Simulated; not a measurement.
**Mg2Ge: the band gap up the ladder of functionals**

An exercise on one series of results from a longer session: the logs are not shown, and one member is left open.

Code: an electronic-structure code. PAW datasets, plane waves. No spin polarisation and no zero-point or thermal motion.

### Starting point

The cell was relaxed beforehand with r2SCAN.

The symmetry is Fm-3m (No. 225, cubic); conventional cell a = 6.366 Å, 21.50 Å³ an atom. Near Ge stand 8 Mg at 2.76 Å; near Mg stand 4 Ge at 2.76 Å.

Structure file:

Space group Fm-3m (No. 225). a = 6.366 Å, b = 6.366 Å, c = 6.366 Å, α = 90.00°, β = 90.00°, γ = 90.00°
| atom | site | symmetry | x | y | z |
| --- | --- | --- | --- | --- | --- |
| Ge | 4a | m-3m | 0.0000 | 0.0000 | 0.0000 |
| Mg | 8c | -43m | 0.2500 | 0.7500 | 0.7500 |

The first run:

The input, input.yaml:

```yaml
crystal:
  lattice:
    - [0.0, 3.1831012284, 3.1831012284]
    - [3.1831012284, 0.0, 3.1831012284]
    - [3.1831012284, 3.1831012284, 0.0]
  atoms:
    - { symbol: Ge, position: [0.0, 0.0, 0.0] }
    - { symbol: Mg, position: [0.25, 0.25, 0.25] }
    - { symbol: Mg, position: [0.75, 0.75, 0.75] }
kpoints:
  mp_grid: { grid: [8, 8, 8] }
  band_path:
    path:
      - [[0.0, 0.0, 0.0], [0.5, 2.81222986485e-17, 0.5], [0.625, 0.25, 0.625]]
      - [[0.375, 0.375, 0.75], [0.0, 0.0, 0.0], [0.5, 0.5, 0.5], [0.5, 0.25, 0.75], [0.5, 2.81222986485e-17, 0.5]]
    npoints: 10
hamiltonian:
  xc: pbe
scf:
  occupations: { method: fermi_dirac, width: 0.02 }
  n_extra_bands: 4
output:
  forces: true
  stress: true
  eigenvalues: true
```

The run is started by

```bash
$ dft run input.yaml --threads 2 --pin off --max-ram 2211MiB --backend cpu --events-out ev --progress --plain --runs-dir out
```

Steps of the session up to this table: Band structure with PBE; r2SCAN; Single point with HSE06; Single point with PBE+SOC.

One of the session's tables, all rows but one given; the rest of the session is left out.

```
  level  gap (eV)
    PBE      0.14
 r2SCAN      0.44
  HSE06         ?
PBE+SOC      0.08
```

**Question.** Estimate the row for HSE06.

The run gave: gap (eV): 0.51. In the column «gap (eV)» it is the highest.

Meshes: PBE 8×8×8, r2SCAN 8×8×8, HSE06 6×6×6, PBE+SOC 8×8×8

In words: The gap runs from 0.08 eV (PBE+SOC) to 0.51 eV (HSE06). PBE reaches 28 % of the HSE06 value, and r2SCAN 86 %.

Limits of these values: Warnings in the runs' records: stress exchange threshold loose, stress scf threshold loose.

Cost: 4 timed runs behind this (inputs of 3 atoms) took 2.2 to 74 s of wall time each, on 2 threads of AMD EPYC 7R13 (Zen 3). For example: PBE band structure, 2.2 s; r2SCAN single point, 4.1 s; HSE06 single point, 74 s. The times give a sense of scale, and aren't a controlled comparison. The hosts were shared with other jobs. The program was a development build.
